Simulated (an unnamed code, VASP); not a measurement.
# One calculation of Be, two programs

```
CELL_PARAMETERS angstrom
2.00101 -2.00101 -2.00101
-2.00101 -2.00101 2.00101
-4.00203 0.00000 -4.00203
ATOMIC_POSITIONS crystal
Be 0.75000 0.25000 0.75000
Be 0.25000 0.75000 0.25000
Be 0.25000 0.75000 0.75000
Be 0.75000 0.25000 0.25000
Be 0.00000 0.00000 0.50000
Be 0.50000 0.50000 0.00000
```

Alike in both runs: task single point; functional PBE; k mesh 6 × 6 × 4; occupations gaussian, width 0.2 eV; no spin polarisation.

|  | VASP | unnamed code |
| --- | --- | --- |
| version | VASP 6.6.1 | unnamed code |
| potentials or method | VASP PAW PBE potentials, release 64 (Be) | scalar-relativistic, plane waves, PAW |
| plane-wave cutoff (eV) | 520 | 420 |
| valence electrons in the cell | 12 | 12 |

VASP gave:

| Property | Result |
| --- | --- |
| gap on the k mesh at the Fermi level (eV) | none |
| pressure (GPa) | 0.3 |

**Question.** Which values does the unnamed code return?

**Answer.** gap on the k mesh at the Fermi level (eV): none; pressure (GPa): 0.2.

A gap of «none» marks a metal or a gap that the smearing closes.

Caveats: the run breaks the cell's symmetry a little (VASP).

How long it took:

|  | VASP | unnamed code |
| --- | --- | --- |
| wall time | not given | 3.5 s |
| run on | 1 core | 1 thread |
| processor | AMD EPYC 7R43 (Zen 3) | Arm Neoverse N1 |
| launch command | `mpirun -np 1 vasp_std > vasp.out` | `dft run input.yaml --threads 1 --pin off --max-ram 2560MiB --backend cpu --events-out ev --progress --plain --runs-dir out` |

Each time is that of a single run on a host shared with other jobs, which can slow it. A time includes anything else that the run computed. The unnamed code was a development build. These times show the scale of the cost.
